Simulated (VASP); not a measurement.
# C3OH6 in VASP: relaxation of the atoms with LDA

Aim: the relaxation of the atoms of C3OH6 with LDA.

Program: VASP 6.6.1. These are calculated values, not measurements. Logs are shortened: lines on timing, memory, paths and dates and some standing lists are left out, and cuts for length are marked.

### 1 The structure

The cell holds a molecule in a box, 10 atoms: a = 14.736 Å, b = 15.236 Å, c = 15.736 Å, α = 90.00°, β = 90.00°, γ = 90.00°.

### 2 Relaxation of the atoms, LDA

INCAR

```
SYSTEM = H6C3O
ALGO     = Normal         ! electronic algorithm
EDIFF    = 1E-7           ! SCF threshold, eV
EDIFFG   = -0.03          ! ionic threshold
ENCUT    = 400            ! plane-wave cutoff, eV
GGA      = CA             ! functional
IBRION   = 2              ! ionic algorithm
ISIF     = 2              ! what is computed and relaxed
ISMEAR   = 0              ! smearing method
ISYM     = 0            
LASPH    = .True.         ! aspherical terms in the spheres
LCHARG   = .False.        ! write CHGCAR
LREAL    = .False.        ! projectors in reciprocal space
LWAVE    = .False.        ! write WAVECAR
NELM     = 100            ! most SCF steps
NSW      = 120            ! ionic steps
PREC     = Accurate       ! precision mode
SIGMA    = 0.01           ! smearing width, eV
```

KPOINTS

```
k-points
0
Gamma
  1 1 1
  0 0 0
```

POSCAR

```
H6C3O
1.0
   14.7357819089      0.0000000000      0.0000000000
    0.0000000000     15.2357819089      0.0000000000
    0.0000000000      0.0000000000     15.7357819089
C O H
3 1 6
Selective dynamics
Direct
    0.4932542830      0.4430135704      0.5451024154  F F F
    0.5252946071      0.4981338758      0.4699788444  T T T
    0.4854983230      0.5887669288      0.4711834047  T T T
    0.5248391241      0.6549013553      0.4527986598  T T T
    0.5205085170      0.3768859614      0.5406609464  T T T
    0.4195606827      0.4389122461      0.5461893885  T T T
    0.5160000390      0.4718204528      0.6046321263  T T T
    0.5991702761      0.5026398204      0.4682025725  T T T
    0.5027426225      0.4675322373      0.4106780582  T T T
    0.4131315257      0.5902110338      0.4905735839  T T T
```

Potentials or basis: VASP PAW LDA potentials, release 64 (C, O, H).

On the command line:

```bash
$ cat potpaw_LDA.64/C/POTCAR potpaw_LDA.64/O/POTCAR potpaw_LDA.64/H/POTCAR > POTCAR
$ mpirun -np 1 vasp_gam > vasp.out
```

OUTCAR:

```text
SYSTEM = H6C3O
   EDIFF = 1E-7
   EDIFFG = -0.03
   ENCUT = 400
   GGA = CA
   IBRION = 2
   ISIF = 2
   ISMEAR = 0
   ISYM = 0
   LASPH = .True.
   LREAL = .False.
   NELM = 100
   NSW = 120
   PREC = Accurate

 ion  position               nearest neighbor table
   1  0.493  0.443  0.545-   5 1.09   7 1.09   6 1.09   2 1.52
   2  0.525  0.498  0.470-   8 1.09   9 1.09   3 1.50   1 1.52
   3  0.485  0.589  0.471-  10 1.11   4 1.20   2 1.50
   4  0.525  0.655  0.453-   3 1.20
   5  0.521  0.377  0.541-   1 1.09
   6  0.420  0.439  0.546-   1 1.09
   7  0.516  0.472  0.605-   1 1.09
   8  0.599  0.503  0.468-   2 1.09
   9  0.503  0.468  0.411-   2 1.09
  10  0.413  0.590  0.491-   3 1.11

IMPORTANT INFORMATION: All symmetrisations will be switched off!
NOSYMM: (Re-)initialisation of all symmetry stuff for point group C_1.

----------------------------------------------------------------------------------------

                                     Primitive cell

  volume of cell :    3532.8586

  direct lattice vectors                    reciprocal lattice vectors
    14.735781909  0.000000000  0.000000000     0.067862025  0.000000000  0.000000000
     0.000000000 15.235781909  0.000000000     0.000000000  0.065634964  0.000000000
     0.000000000  0.000000000 15.735781909     0.000000000  0.000000000  0.063549432

  length of vectors
    14.735781909 15.235781909 15.735781909     0.067862025  0.065634964  0.063549432

  position of ions in fractional coordinates (direct lattice)
     0.493254283  0.443013570  0.545102415
     0.525294607  0.498133876  0.469978844
     0.485498323  0.588766929  0.471183405
     0.524839124  0.654901355  0.452798660
     0.520508517  0.376885961  0.540660946
     0.419560683  0.438912246  0.546189388
     0.516000039  0.471820453  0.604632126
     0.599170276  0.502639820  0.468202572
     0.502742623  0.467532237  0.410678058
     0.413131526  0.590211034  0.490573584

  ion indices of the primitive-cell ions
   primitive index   ion index
                 1           1
                 2           2
                 3           3
                 4           4
                 5           5
                 6           6
                 7           7
                 8           8
                 9           9
                10          10

----------------------------------------------------------------------------------------

 KPOINTS: k-points

Automatic generation of k-mesh.
 Grid dimensions read from file:
 generate k-points for:    1    1    1

 Generating k-lattice:

  Cartesian coordinates                     Fractional coordinates (reciprocal lattice)
     0.067862025  0.000000000  0.000000000     1.000000000  0.000000000  0.000000000
     0.000000000  0.065634964  0.000000000     0.000000000  1.000000000  0.000000000
     0.000000000  0.000000000  0.063549432     0.000000000  0.000000000  1.000000000

  Length of vectors
     0.067862025  0.065634964  0.063549432

  Shift w.r.t. Gamma in fractional coordinates (k-lattice)
     0.000000000  0.000000000  0.000000000

 Subroutine IBZKPT returns following result:
 ===========================================

 Found      1 irreducible k-points:

 Following reciprocal coordinates:
            Coordinates               Weight
  0.000000  0.000000  0.000000      1.000000
   k-points           NKPTS =      1   k-points in BZ     NKDIM =      1   number of bands    NBANDS=     18
   number of dos      NEDOS =    301   number of ions     NIONS =     10
   total plane-waves  NPLWV = ******
   dimension x,y,z NGX =    96 NGY =  100 NGZ =  108
   dimension x,y,z NGXF=   192 NGYF=  200 NGZF=  216
   ions per type =               3   1   6
   NGX,Y,Z   is equivalent  to a cutoff of  10.83, 10.91, 11.41 a.u.
   NGXF,Y,Z  is equivalent  to a cutoff of  21.66, 21.82, 22.82 a.u.
 SYSTEM =  H6C3O
   PREC   = accura    normal or accurate (medium, high low for compatibility)
   ISTART =      0    job   : 0-new  1-cont  2-samecut
   ICHARG =      2    charge: 1-file 2-atom 10-const
   ISPIN  =      1    spin polarized calculation?
   LNONCOLLINEAR =      F non collinear calculations
   LSORBIT =      F    spin-orbit coupling
   LASPH  =      T    aspherical Exc in radial PAW
   ENCUT  =  400.0 eV  29.40 Ry    5.42 a.u.  24.03 24.85 25.66*2*pi/ulx,y,z
   NELM   =    100;   NELMIN=  2; NELMDL= -5     # of ELM steps
   EDIFF  = 0.1E-06   stopping-criterion for ELM
   LREAL  =      F    real-space projection
   EDIFFG = -.3E-01   stopping-criterion for IOM
   NSW    =    120    number of steps for IOM
   IBRION =      2    ionic relax: 0-MD 1-quasi-New 2-CG
   NFREE  =      1    steps in history (QN), initial steepest desc. (CG)
   ISIF   =      2    stress and relaxation
   ISYM   =      0    0-nonsym 1-usesym 2-fastsym
   POTIM  = 0.5000    time-step for ionic-motion
   TEBEG  =    0.0;   TEEND  =   0.0 temperature during run
   PSTRESS=    0.0 pullay stress
   NELECT =      24.0000    total number of electrons
   NUPDOWN=      -1.0000    fix difference up-down
   EMIN   =  10.00;   EMAX   =-10.00  energy-range for DOS
   EFERMI =   0.00;   METHOD = LEGACY
   ISMEAR =     0;   SIGMA  =   0.01  broadening in eV -4-tet -1-fermi 0-gaus
   EFERMI_NEDOS =   21; number of points for ismear=-14 and -15
   IALGO  =     38    algorithm
   IMIX   =      4    mixing-type and parameters
     AMIX     =   0.40;   BMIX     =  1.00
     AMIX_MAG =   1.60;   BMIX_MAG =  1.00
  volume/ion in A,a.u.               =     353.29      2384.09
  Fermi-wavevector in a.u.,A,eV,Ry     =   0.310053  0.585916  1.307970  0.096133
  Thomas-Fermi vector in A             =   1.187332
   LORBIT       =      0    0 simple, 1 ext, 2 COOP (PROOUT), +10 PAW based schemes
   GGA     = CA    functional components
   LHFCALC =     F    Hartree Fock is set to
   AEXX    =    0.0000 exact exchange contribution
   IVDW    =     0    specifies the selected vdW correction
   LEPSILON=     F    determine dielectric tensor
   LRPA    =     F    only Hartree local field effects (RPA)
 conjugate gradient relaxation of ions
 non-spin polarized calculation
 Gauss-broadening in eV      SIGMA  =   0.01
  energy-cutoff  :      400.00
  volume of cell :     3532.86
 maximum number of plane-waves:     32086
   NGX = 49   NGY = 49   NGZ = 51

--------------------------------------- Ionic step        1  -------------------------------------------

 number of electron      24.0000004 magnetization

 Free energy of the ion-electron system (eV)
  ---------------------------------------------------
  ext. energy  EPLUGINS =         0.00000000
  ---------------------------------------------------
  free energy    TOTEN  =       -58.54731220 eV

  energy without entropy =      -58.54731220  energy(sigma->0) =      -58.54731220

------------------------ aborting loop because EDIFF is reached ----------------------------------------

  FORCE on cell =-STRESS in cart. coord.  units (eV):
  Direction    XX          YY          ZZ          XY          YZ          ZX
  --------------------------------------------------------------------------------------
  -------------------------------------------------------------------------------------
  Total        0.5591306     -0.4140906     -0.5967704      0.7391566      0.2231474     -0.1454517
  in kB        0.2535698     -0.1877931     -0.2706397      0.3352130      0.1011990     -0.0659634
  external PRESSURE =      -0.0682877 kB  Pullay stress =       0.0000000 kB
[... 113 lines left out ...]
  FREE ENERGIE OF THE ION-ELECTRON SYSTEM (eV)
  ---------------------------------------------------
  free  energy   TOTEN  =       -58.5700279675 eV

  energy  without entropy=      -58.5700279675  energy(sigma->0) =      -58.57002797

[... ionic steps 4 to 19 ...]

--------------------------------------- Ionic step       20  -------------------------------------------

 number of electron      24.0000000 magnetization

------------------------ aborting loop because EDIFF is reached ----------------------------------------

  FORCE on cell =-STRESS in cart. coord.  units (eV):
  Direction    XX          YY          ZZ          XY          YZ          ZX
  --------------------------------------------------------------------------------------
  -------------------------------------------------------------------------------------
  Total       -1.3657183     -1.2445122     -1.2676248      0.1362384     -0.0268271      0.0269214
  in kB       -0.6193633     -0.5643954     -0.5748771      0.0617851     -0.0121663      0.0122090
  external PRESSURE =      -0.5862119 kB  Pullay stress =       0.0000000 kB
[... 73 lines left out ...]
  energy  without entropy=      -58.5847624671  energy(sigma->0) =      -58.58476247

--------------------------------------- Ionic step       22  -------------------------------------------

 number of electron      24.0000000 magnetization

 Free energy of the ion-electron system (eV)
  ---------------------------------------------------
  ext. energy  EPLUGINS =         0.00000000
  ---------------------------------------------------
  free energy    TOTEN  =       -58.58478705 eV

  energy without entropy =      -58.58478705  energy(sigma->0) =      -58.58478705

 E-fermi :  -5.8291     XC(G=0):  -0.4036

 val. band max:       -5.8791358141   @ k =   0.0000   0.0000   0.0000
 cond. band min:      -2.2001932905   @ k =   0.0000   0.0000   0.0000
 fundamental gap:      3.6789425236
 Fermi energy:        -5.8291266570

 k-point     1 :       0.0000    0.0000    0.0000
  band No.  band energies     occupation
      1     -26.1692      2.00000
      2     -19.7036      2.00000
      3     -16.2322      2.00000
      4     -14.0868      2.00000
      5     -11.8619      2.00000
      6     -11.1100      2.00000
[... 10 lines left out ...]
     17       0.2275      0.00000
     18       0.3902      0.00000
[... 35 lines left out ...]
  FREE ENERGIE OF THE ION-ELECTRON SYSTEM (eV)
  ---------------------------------------------------
  free  energy   TOTEN  =       -58.5847870494 eV

  energy  without entropy=      -58.5847870494  energy(sigma->0) =      -58.58478705

 reached required accuracy - stopping structural energy minimisation
```

Run time: 13 min. Hardware: 1 thread of Intel Xeon 6975P-C (Granite Rapids), shared host; peak memory 1.3 GiB.

Results:

- Free energy: -58.5848 eV
- Energy gained by relaxing: 3.7 meV/atom
- Ionic steps: 22
- Gap between the frontier levels: 3.68 eV

The path:
| step | energy change (eV) | largest force (eV/Å) | pressure (GPa) |
| --- | --- | --- | --- |
| 1 | 0.0000 | 1.2389 | -0.01 |
| 2 | 0.2733 | 5.7203 | -0.17 |
| 3 | -0.0227 | 0.6477 | -0.05 |
| 4 | 0.0056 | 2.0086 | -0.06 |
| 5 | -0.0312 | 0.3303 | -0.05 |
| 6 | -0.0340 | 0.2148 | -0.07 |
| 7 | -0.0344 | 0.1495 | -0.06 |
| 8 | -0.0354 | 0.2467 | -0.07 |
| 9 | -0.0354 | 0.2403 | -0.07 |
| 10 | -0.0361 | 0.1154 | -0.07 |
| 11 | -0.0363 | 0.1461 | -0.06 |
| 12 | -0.0368 | 0.0915 | -0.06 |
| 13 | -0.0370 | 0.0864 | -0.06 |
| 14 | -0.0370 | 0.0935 | -0.06 |
| 15 | -0.0371 | 0.0724 | -0.06 |
| 16 | -0.0372 | 0.0866 | -0.06 |
| 17 | -0.0372 | 0.0518 | -0.06 |
| 18 | -0.0373 | 0.0452 | -0.06 |
| 19 | -0.0373 | 0.0730 | -0.06 |
| 20 | -0.0374 | 0.0520 | -0.06 |
| 21 | -0.0375 | 0.0313 | -0.06 |
| 22 | -0.0375 | 0.0286 | -0.06 |

Final structure:
```
C O H
1.0
    14.73578    0.00000    0.00000
     0.00000   15.23578    0.00000
     0.00000    0.00000   15.73578
C O H
3 1 6
Direct
  0.49325 0.44301 0.54510
  0.52531 0.49792 0.47092
  0.48559 0.58755 0.47138
  0.52570 0.65421 0.45294
  0.51996 0.37565 0.54135
  0.41852 0.43862 0.54689
  0.51575 0.47119 0.60611
  0.59979 0.50372 0.46724
  0.50277 0.46749 0.41038
  0.41177 0.59026 0.49066
```

Caveat: the cutoff is under 1.25 times the usual one of these potentials, so pressure, stress and relaxed cells hold a basis-set (Pulay) error; the standard files for N, O and F lose accuracy on very short bonds.
